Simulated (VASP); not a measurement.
The system is CsBr.

```
Cs Br
1.0
     0.00000    4.09177    4.09177
     4.09177    0.00000    4.09177
     4.09177    4.09177    0.00000
Cs Br
1 1
Direct
  0.00000 0.00000 0.00000
  0.25000 0.25000 0.25000
```

The cell was built by a generator and needn't be a form met in nature.

Base run:

- Program: VASP 6.6.1
- Functional: PBEsol
- Potentials or basis: VASP PAW PBE potentials, release 64 (Cs_sv, Br)
- Cutoff: 520 eV
- k mesh: 4 × 4 × 4
- Occupations: gaussian, width 0.01 eV
- Spin: no spin polarisation

Its results: band gap on the k mesh 4.04 eV, indirect (least direct gap 4.23 eV); pressure -0.4 GPa.

Task: The run is repeated on the same cell with these changes: functional from PBEsol to HSE06; k mesh from 4 × 4 × 4 to 2 × 2 × 2. What comes out?

Result: Band gap on the k mesh 5.04 eV, indirect (least direct gap 5.23 eV); pressure 0.0 GPa.

Several settings changed at once, so the effect can't be laid on one alone.

Caveats: some runs use coarse meshes; the PAW data sets were made with another functional, which shifts forces and pressure a little; spin-orbit coupling is left out, which moves the levels of the heavy elements.

A k mesh can miss the band edges.

Not every run made on this cell is shown here.

Wall time of the runs with 2 atoms in the input: PBEsol single point, 22 s; HSE06 single point, 78 s. They ran on one MPI rank of Intel Xeon Platinum 8488C (Sapphire Rapids). Launch command: `mpirun -np 1 vasp_std > vasp.out`. Each time covers all that its run computed. The hosts were shared with other jobs, which can slow a run.
